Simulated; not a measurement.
Zr2TiC3: stable or not

The cell was found from a structure generator's guess, not taken from experiment.

Method: DFT PBE, scalar-relativistic, plane waves, PAW. Settings of the last relaxation (6-atom cell): 420 eV, 16×16×16 k points, Gaussian smearing of 0.10 eV, no spin polarisation.

```cif
data_structure
_symmetry_space_group_name_H-M 'I4/mmm'
_symmetry_Int_Tables_number 139
_cell_length_a 3.2617
_cell_length_b 3.2617
_cell_length_c 13.7516
_cell_angle_alpha 90.000
_cell_angle_beta 90.000
_cell_angle_gamma 90.000
_cell_volume 146.30
loop_
_atom_site_label
_atom_site_type_symbol
_atom_site_symmetry_multiplicity
_atom_site_Wyckoff_symbol
_atom_site_fract_x
_atom_site_fract_y
_atom_site_fract_z
_atom_site_occupancy
Zr1 Zr 4 e 0.50000 0.50000 0.33654 1
Ti1 Ti 2 b 0.50000 0.50000 0.00000 1
C1 C 4 e 0.50000 0.50000 0.16124 1
C2 C 2 a 0.00000 0.00000 0.00000 1
```

Energies over the elements count from the elements' standard structures at the same level, with no fitted energy shifts.

Problem. These tests were run: energy against the elements; random kick, then relaxation without symmetry; phonons at Γ; elastic tensor. What do they show?

Solution.

| test | result |
| --- | --- |
| energy against the elements | −0.78 eV/atom |
| random kick, then relaxation without symmetry | returns |
| phonons at Γ | lowest optical mode 181 cm⁻¹ |
| elastic tensor | least eigenvalue 153 GPa |

It fails none of these tests. Other phases of the system weren't compared here, so this isn't yet thermodynamic stability. Phonons away from Γ weren't computed.

The reference form of C is held partly by dispersion forces, which this level lacks. The kick test ran on a coarse mesh. The run for the phonons used a 16×16×16 k mesh and Fermi–Dirac smearing of 0.15 eV. The run for the elastic tensor used a 16×16×16 k mesh and Fermi–Dirac smearing of 0.15 eV.

Wall times, where recorded: PBE single point (2 runs, 6 atoms), 1.4 to 6.2 s each; PBE cell relaxation (6 atoms), 25 s; PBE phonon run, 10 min; PBE elastic-constant run (6 atoms), 14 min. They ran on 4 threads of Arm Neoverse V2. Launch command: `dft run input.yaml --threads 4 --pin off --max-ram 8192MiB --backend cpu --events-out ev --progress --plain --runs-dir out`. The times give a sense of scale, and aren't a controlled comparison. The hosts were shared, so the times are rough. The program was a development build.
